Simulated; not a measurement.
## What DFT gives for CaYO$_{2}$

```
Ca Y O
1.0
     1.87066    3.17981   -0.06110
    -1.80935    3.14441   -0.00329
    -0.19987   -0.12853   12.62137
Ca Y O
2 2 4
Direct
  0.36219 0.32369 0.26756
  0.67263 0.66146 0.75361
  0.01251 0.01341 0.99775
  0.00074 0.98043 0.50416
  0.34078 0.31893 0.08439
  0.69161 0.67274 0.57879
  0.32175 0.32814 0.41303
  0.66968 0.71760 0.92418
```

The numbers come from plane-wave PAW DFT: r2SCAN, no spin polarisation, 500 eV, 6×6×2 (shifted by 0, 0, 0.5 steps) k points, fermi-dirac occupations (width 0.0195 eV). Nothing was relaxed.

Q: Metal or insulator?

A: It is a metal, with about 2.1 states/eV a cell as the mean within 0.25 eV of the Fermi level.

Q: Is the cell too large or too small?

A: The pressure is 2.4 GPa (compression positive), so with the atoms held at these fractions the cell would first expand; the forces are large, so a full relaxation may end otherwise. The principal stresses -3.9, -2.0, 13.1 GPa differ, so its shape would change too.

Q: Which atom feels the largest force, and which way?

A: The largest is on Ca1: 5.88 eV/Å, components (0.23, 0.30, -5.86). It makes 178° with the line to a nearest neighbour, O7 at 1.85 Å, pointing away from it.

Q: What do density and ELF say about some of the short contacts?

A: Ca–O at 1.85 Å: least valence density 0.96 e/Å³ and ELF 0.24 there. Y–O at 2.18 Å: least valence density 0.52 e/Å³ and ELF 0.18 there. These are pseudo-fields; inside the PAW spheres they differ from the all-electron ones.

Origin: a cell with some sites substituted, so it need not be a known compound. Caveats: many states at the Fermi level without spin polarisation, so a magnetic state may lie lower; the k mesh is coarse if the cell is a metal; atoms or cell far from equilibrium.

Run time, from a saved density: 64 s on 2 threads of Arm Neoverse N1 (shared host), peak memory 0.77 GiB. The time holds forces, stress, DOS, ELF.
